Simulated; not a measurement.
NiSSe as a Janus 1T monolayer at its r2SCAN geometry, run at 4 levels of theory. These are computed values for a spin-unpolarised cell that may be hypothetical; none is a measurement.

The LDA input:
```yaml
crystal:
  lattice:
    - [3.4028237139, 0.0, 0.0]
    - [-1.701411857, 2.9469317809, 0.0]
    - [0.0, 0.0, 29.4949288408]
  atoms:
    - { symbol: Ni, position: [0.0, 0.0, 0.3067858716] }
    - { symbol: S, position: [0.3333333333, 0.6666666667, 0.3455885511] }
    - { symbol: Se, position: [0.6666666667, 0.3333333333, 0.2630371772] }
  periodic: [true, true, false]
kpoints:
  mp_grid: { grid: [12, 12, 1] }
  band_path:
    path:
      - [0.0, 0.0, 0.0]
      - [0.5, 0.0, 0.0]
      - [0.3333333333, 0.3333333333, 0.0]
      - [0.252604, 0.252604, 0.0]
      - [0.2, 0.0, 0.0]
    npoints: 1
hamiltonian:
  xc: lda
scf:
  occupations: { method: fixed }
  n_extra_bands: 4
output:
  forces: true
  stress: true
  eigenvalues: true
```

Main results, then, where recorded, the levels near the gap in eV from the Fermi energy (columns number the bands from 0), one row a point of the path (Γ, M, K, K–Γ (0.24), Γ–M (0.40)):
```
Crystal: 3 atoms, lattice volume = 295.772 Å³
Symmetry: 6 space group operations
Space group: P3m1 (ITA 156)
```
```
Basis set: ecut = 420 eV, 5811 PW (Γ)
Bands: 24, of which v1, the nominal top of the filled ones, is band 20 counted from 1 (19 counted from 0)
k-points: 19 of 144 (time reversal used)
Free energy (F): -12026.814225 eV
Fermi energy:    -5.499511 eV
--- Forces (eV/Å), atoms counted from 1 ---
  atom   1  Ni      0.00000      0.00000      0.07234
  atom   2  S       0.00000      0.00000    -0.68388
  atom   3  Se      0.00000      0.00000      0.61223
--- 2D stress c σ (N/m, compression-positive) ---
       -2.927949       0.000000       0.000000
        0.000000      -2.927949       0.000000
        0.000000       0.000000       0.000000
  P = ½ c Tr σ = -2.9279 N/m
```
```tsv
band_15	band_16	band_17	band_18	band_19	band_20	band_21	band_22
-2.587	-1.714	-0.944	0.000	0.000	1.718	1.718	4.505
-2.435	-2.429	-2.201	-2.079	-1.881	1.005	1.444	4.627
-3.221	-3.180	-2.322	-1.697	-1.525	0.308	0.741	6.236
-3.429	-2.490	-2.170	-1.895	-1.183	0.197	1.012	6.281
-2.777	-2.088	-1.163	-0.573	-0.497	0.268	1.519	5.170
```

The LDA gap is indirect, 0.20 eV (Γ to K–Γ (0.24 of the way from K)), below the direct gap of 0.76 eV at Γ–M (0.40 of the way from Γ).

**Question.** Another run on the same cell gave
```
Basis set: ecut = 420 eV, 5811 PW (Γ)
Bands: 24, of which v1, the nominal top of the filled ones, is band 20 counted from 1 (19 counted from 0)
k-points: 7 of 36 (time reversal used)
hybrid outer 1: dexx = +5.088e-2 eV, tail = 2.61e-4 eV
hybrid outer 2: dexx = +2.320e-6 eV, tail = 1.61e-7 eV, Δε = 8.04e-3 eV, ΔF = 1.80e-2 eV/Å
hybrid outer 3: dexx = +7.690e-9 eV, tail = 2.84e-10 eV, Δε = 3.76e-4 eV, ΔF = 5.03e-4 eV/Å
Free energy (F): -12211.482169 eV
Fermi energy:    -5.723321 eV
--- Forces (eV/Å), atoms counted from 1 ---
  atom   1  Ni      0.00000      0.00000    -0.05852
  atom   2  S       0.00000      0.00000    -0.12209
  atom   3  Se      0.00000      0.00000      0.18057
--- 2D stress c σ (N/m, compression-positive) ---
       -0.944840       0.000000       0.000000
        0.000000      -0.944840       0.000000
        0.000000       0.000000       0.000000
  P = ½ c Tr σ = -0.9448 N/m
```
```tsv
band_15	band_16	band_17	band_18	band_19	band_20	band_21	band_22
-4.120	-3.019	-1.014	0.000	0.000	2.278	2.278	4.894
-4.044	-3.875	-3.174	-2.678	-2.261	1.631	2.097	5.583
-4.099	-3.971	-3.473	-2.989	-2.749	0.918	1.419	7.248
-4.152	-3.982	-3.361	-2.998	-1.887	0.755	1.722	7.166
-4.348	-3.317	-1.945	-0.863	-0.559	0.810	2.176	5.553
```
Which level of theory gave it?

**Answer.** It is HSE06, judged by the exchange loop and the size of the gap (a near hybrid could fit too), on 6×6×1; the blocks that differ from the first input, but for the band path:
```yaml
kpoints:
  mp_grid: { grid: [6, 6, 1] }
hamiltonian:
  xc: hse06
```
HSE06 gives an indirect gap of 0.76 eV, from Γ to K–Γ (0.24 of the way from K); the least direct gap is 1.37 eV at Γ–M (0.40 of the way from Γ). The mean in-plane stress at these positions is -0.9 N/m, compression counted positive. The stress of a hybrid is loosely converged here.

**Question.** Another run on the same cell gave
```
Basis set: ecut = 420 eV, 5811 PW (Γ)
Bands: 24, of which v1, the nominal top of the filled ones, is band 20 counted from 1 (19 counted from 0)
k-points: 7 of 36 (time reversal used)
hybrid outer 1: dexx = +7.671e-2 eV, tail = 3.23e-4 eV
hybrid outer 2: dexx = +3.969e-6 eV, tail = 2.52e-7 eV, Δε = 4.45e-3 eV, ΔF = 1.64e-2 eV/Å
hybrid outer 3: dexx = +1.423e-8 eV, tail = 4.31e-10 eV, Δε = 4.15e-4 eV, ΔF = 6.80e-4 eV/Å
Free energy (F): -12211.718168 eV
Fermi energy:    -6.046619 eV
--- Forces (eV/Å), atoms counted from 1 ---
  atom   1  Ni      0.00000      0.00000    -0.06335
  atom   2  S       0.00000      0.00000    -0.12526
  atom   3  Se      0.00000      0.00000      0.18857
--- 2D stress c σ (N/m, compression-positive) ---
       -1.064865       0.000000       0.000000
        0.000000      -1.064865       0.000000
        0.000000       0.000000       0.000000
  P = ½ c Tr σ = -1.0649 N/m
```
```tsv
band_15	band_16	band_17	band_18	band_19	band_20	band_21	band_22
-4.232	-3.126	-1.075	0.000	0.000	2.933	2.933	5.427
-4.162	-3.996	-3.274	-2.730	-2.315	2.324	2.784	6.265
-4.204	-4.078	-3.533	-3.072	-2.834	1.587	2.098	7.942
-4.250	-4.104	-3.459	-3.072	-1.930	1.402	2.413	7.834
-4.460	-3.419	-2.012	-0.888	-0.557	1.419	2.846	6.095
```
Which level of theory gave it?

**Answer.** It is PBE0, judged by the exchange loop and the size of the gap (a near hybrid could fit too), on 6×6×1; the blocks that differ from the first input, but for the band path:
```yaml
kpoints:
  mp_grid: { grid: [6, 6, 1] }
hamiltonian:
  xc: pbe0
```
With PBE0 the valence top lies at Γ and the conduction bottom at K–Γ (0.24 of the way from K), 1.40 eV higher; the smallest vertical gap, at Γ–M (0.40 of the way from Γ), is 1.98 eV. The lowest empty level at Γ–M (0.40 of the way from Γ) lies only 18 meV higher, so the place of the conduction bottom isn't settled. With the atoms held, the mean in-plane stress is -1.1 N/m (compression positive). The stress of a hybrid is loosely converged here.

r2SCAN0. Against the first input these blocks differ (the band path and keys that only write files left aside):
```yaml
kpoints:
  mp_grid: { grid: [6, 6, 1] }
hamiltonian:
  xc: r2scan0
```

```
Basis set: ecut = 500 eV, 7523 PW (Γ)
Bands: 24, of which v1, the nominal top of the filled ones, is band 20 counted from 1 (19 counted from 0)
k-points: 7 of 36 (time reversal used)
hybrid outer 1: dexx = +4.962e-2 eV, tail = 2.13e-4 eV
hybrid outer 2: dexx = +3.247e-6 eV, tail = 1.67e-7 eV, Δε = 3.98e-3 eV, ΔF = 1.74e-2 eV/Å
hybrid outer 3: dexx = +9.986e-9 eV, tail = 2.33e-9 eV, Δε = 3.26e-4 eV, ΔF = 4.78e-4 eV/Å
Free energy (F): -12225.996454 eV
Fermi energy:    -6.236634 eV
--- Forces (eV/Å), atoms counted from 1 ---
  atom   1  Ni      0.00000      0.00000    -0.12091
  atom   2  S       0.00000      0.00000    -0.12469
  atom   3  Se      0.00000      0.00000      0.24562
--- 2D stress c σ (N/m, compression-positive) ---
       -1.784274       0.000000       0.000000
        0.000000      -1.784274       0.000000
        0.000000       0.000000       0.000000
  P = ½ c Tr σ = -1.7843 N/m
```
```tsv
band_15	band_16	band_17	band_18	band_19	band_20	band_21	band_22
-4.398	-3.325	-1.074	0.000	0.000	3.021	3.021	5.808
-4.371	-4.277	-3.340	-2.791	-2.352	2.416	2.881	6.545
-4.317	-4.205	-3.597	-3.220	-2.958	1.688	2.196	8.256
-4.389	-4.324	-3.607	-3.179	-1.993	1.500	2.518	8.215
-4.628	-3.586	-2.109	-0.926	-0.559	1.535	2.949	6.480
```

The r2SCAN0 gap is indirect, 1.50 eV (Γ to K–Γ (0.24 of the way from K)), below the direct gap of 2.09 eV at Γ–M (0.40 of the way from Γ). The lowest empty level at Γ–M (0.40 of the way from Γ) lies only 35 meV higher, so the place of the conduction bottom isn't settled. The mean in-plane stress at these positions is -1.8 N/m, compression counted positive. (The program warns that its thresholds are loose for a hybrid's stress.)

Small level splittings and stresses of the hybrids carry the error of their coarser meshes.

Totals of different functionals can't be compared.

The runs are scalar-relativistic, without spin-orbit coupling.

For some runs the program warns that the potential is rough where the density is thin, which bears on empty states near the vacuum.

Wall times with 3 atoms in the input: LDA single point, 8.9 s; PBE band structure, 11 s; PBE relaxation, 39 s; r2SCAN relaxation, 84 s; HSE06 single point, 3.5 min; PBE0 single point, 3.5 min; r2SCAN0 single point, 5.7 min. They ran on 4 threads of Arm Neoverse N1. Launch command: `dft run input.yaml --threads 4 --pin off --max-ram 5529MiB --backend cpu --events-out ev --progress --plain --runs-dir out`. This isn't a like-for-like benchmark. The hosts were shared, and the program was a development build.
